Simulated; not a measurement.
Computed with an electronic-structure code, DFT PBE, scalar-relativistic, plane waves, PAW. All cells share a 420 eV cutoff and Γ-centred k meshes spaced about 0.3 Å⁻¹ or finer (0.25 for metals, 2π included). No spin polarisation.

These are static total energies at zero pressure.

Two forms of Ta3Bi2I3 were relaxed alike.

A.

```
Ta Bi I
1.0
     4.90823    0.00000    0.00000
    -2.45412    4.25065    0.00000
     0.00000    0.00000   11.54402
Ta Bi I
3 2 3
Direct
  0.00000 0.00000 0.00000
  0.00000 0.00000 0.77060
  0.00000 0.00000 0.22940
  0.33333 0.66667 0.27736
  0.66667 0.33333 0.72264
  0.33333 0.66667 0.91253
  0.66667 0.33333 0.08747
  0.00000 0.00000 0.50000
```

B.

```
Ta Bi I
1.0
     5.14653    0.00000    0.00000
     0.00000    5.14653    0.00000
     0.00000    0.00000    9.82388
Ta Bi I
3 2 3
Cartesian
  0.0000 2.5733 1.3196
  2.5733 0.0000 1.3196
  2.5733 2.5733 9.4560
  0.0000 2.5733 8.1245
  2.5733 0.0000 8.1245
  0.0000 2.5733 4.2596
  2.5733 0.0000 4.2596
  2.5733 2.5733 2.3517
```

Task: Which is lower in energy, and by how much?

Result: A is lower, by 30 meV/atom. A has space group P-3m1 (No. 164), 30.1 Å³/atom and no gap on its mesh; B has space group P4mm (No. 99), 32.5 Å³/atom and no gap. Counting I atoms around Bi and Ta (those within 1.25 times the shortest such distance or 1.15 times the sum of covalent radii; a plus sign parts nearer from farther groups; the shortest distance is added where it is long for a bond; a slash parts the counts of unlike sites), A has Ta 4/6, Bi 6+1 from 3.6 Å and B has Ta 1/3, Bi 1+2 from 3.9 Å. The denser one is the lower, and pressure would at first widen the difference. Even the lower one lies +0.60 eV/atom against the reference forms of the elements (uncorrected), so neither is stable at this level. In A, Ta on a site of symmetry -3m is surrounded by 2 Ta at 2.65 Å and 6 I at 3.01 Å; Bi is surrounded by 3 Ta at 2.89 Å, 3 I at 3.58 Å, 3 I at 3.83 Å and 1 I at 4.21 Å; I on a site of symmetry 3m is surrounded by 3 Ta at 3.01 Å, 3 Ta at 3.27 Å, 3 I at 3.48 Å and 3 Bi at 3.58 Å; 2 more sites not described. In B, Ta on a site of symmetry 2mm is surrounded by 2 I at 2.77 Å, 1 I at 2.94 Å, 1 Bi at 3.02 Å, 2 Ta at 3.08 Å and 4 Ta at 3.64 Å; Bi has 3 Ta at 2.90–3.02 Å, 4 Bi at 3.64 Å and 1 I at 3.86 Å; around I on a site of symmetry 2mm lie 1 Ta at 2.94 Å, 2 I at 3.20 Å, 4 I at 3.64 Å and 1 Bi at 3.86 Å; 2 more sites not described. Both come from trial cells of a structure search, whose lowest cell (P4mm, 33.4 Å³/atom) lies 29 meV/atom below the lower of the two.

These runs have no spin–orbit coupling, which can matter for Bi, I and Ta. Cells relaxed within their symmetry can be saddle points. Some types were kept out of the candidates beforehand, so the set may lack a known form.

Timing: 3 of the runs behind this (PBE cell relaxation; inputs of 8 atoms) took 2.6 to 8.1 min of wall time each, on one thread of Intel Xeon Platinum 8259CL (Skylake/Cascade Lake). Launch command: `dft run input.yaml --threads 1 --pin off --max-ram 2560MiB --backend cpu --events-out ev --progress --plain --runs-dir out`. The hosts were shared, so the times are rough. The program was a development build.
